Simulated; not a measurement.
All numbers below come from an electronic-structure code, DFT PBE, scalar-relativistic, plane waves, PAW. Settings: cutoff 420 eV, Γ-centred meshes spaced at most about 0.3 Å⁻¹, and about 0.25 Å⁻¹ or finer for metals (2π included), Gaussian smearing. No spin polarisation.

Each guess is relaxed in cell and atoms at zero pressure, on a coarse mesh first where it starts far from rest and then on a converged one. The steps can't lower the symmetry of the start, but it can rise. Energies are static (0 K, no zero-point motion).

Two unrelaxed guesses for Lu5Ta3:

A.

```cif
data_structure
_symmetry_space_group_name_H-M 'Pm-3m'
_symmetry_Int_Tables_number 221
_cell_length_a 6.5358
_cell_length_b 6.5358
_cell_length_c 6.5358
_cell_angle_alpha 90.000
_cell_angle_beta 90.000
_cell_angle_gamma 90.000
_cell_volume 279.19
loop_
_atom_site_label
_atom_site_type_symbol
_atom_site_symmetry_multiplicity
_atom_site_Wyckoff_symbol
_atom_site_fract_x
_atom_site_fract_y
_atom_site_fract_z
_atom_site_occupancy
Lu1 Lu 1 a 0.00000 0.00000 0.00000 1
Lu2 Lu 3 d 0.50000 0.00000 0.00000 1
Lu3 Lu 1 b 0.50000 0.50000 0.50000 1
Ta1 Ta 3 c 0.00000 0.50000 0.50000 1
```

B.

```cif
data_structure
_symmetry_space_group_name_H-M 'P4/mmm'
_symmetry_Int_Tables_number 123
_cell_length_a 4.3466
_cell_length_b 4.3466
_cell_length_c 9.2904
_cell_angle_alpha 90.000
_cell_angle_beta 90.000
_cell_angle_gamma 90.000
_cell_volume 175.52
loop_
_atom_site_label
_atom_site_type_symbol
_atom_site_symmetry_multiplicity
_atom_site_Wyckoff_symbol
_atom_site_fract_x
_atom_site_fract_y
_atom_site_fract_z
_atom_site_occupancy
Lu1 Lu 4 i 0.00000 0.50000 0.25049 1
Lu2 Lu 1 a 0.00000 0.00000 0.00000 1
Ta1 Ta 1 b 0.00000 0.00000 0.50000 1
Ta2 Ta 1 c 0.50000 0.50000 0.00000 1
Ta3 Ta 1 d 0.50000 0.50000 0.50000 1
```

Question: Which guess leads to the lower structure, and by how much?

Answer: B ends lower, by 1.02 eV/atom. A: Pm-3m at 34.9 Å³/atom → Pm-3m at 26.2 Å³/atom; B: P4/mmm at 21.9 Å³/atom → P4/mmm at 23.6 Å³/atom. Counting all near atoms (those within 1.25 times the shortest distance at each site), the end of A has Lu 6, Ta 6 and the end of B has Lu 12, Ta 12. End of A. Conventional cell: a = 5.938 Å. Around Lu on a site of symmetry m-3m lie 6 Lu at 2.97 Å; Lu on a site of symmetry 4/mmm is surrounded by 2 Lu at 2.97 Å and 4 Ta at 2.97 Å; around Ta lie 6 Lu at 2.97 Å; 1 more site not described. End of B. Conventional cell: a = 4.492 Å, c = 9.349 Å. Lu on a site of symmetry 2mm is surrounded by 6 Ta at 3.17–3.31 Å and 6 Lu at 3.18–3.31 Å; Lu on a site of symmetry 4/mmm has 4 Ta at 3.18 Å and 8 Lu at 3.31 Å; around Ta on its first site lie 8 Lu at 3.17 Å and 4 Ta at 3.18 Å; 2 more sites not described.

Ends held by symmetry can be saddle points. Even the lowest of the cells shown lies +0.36 eV/atom against the elements. These runs have no spin–orbit coupling, which can matter for Ta. Some candidate types were left out of the draw beforehand, so a known form may be missing.
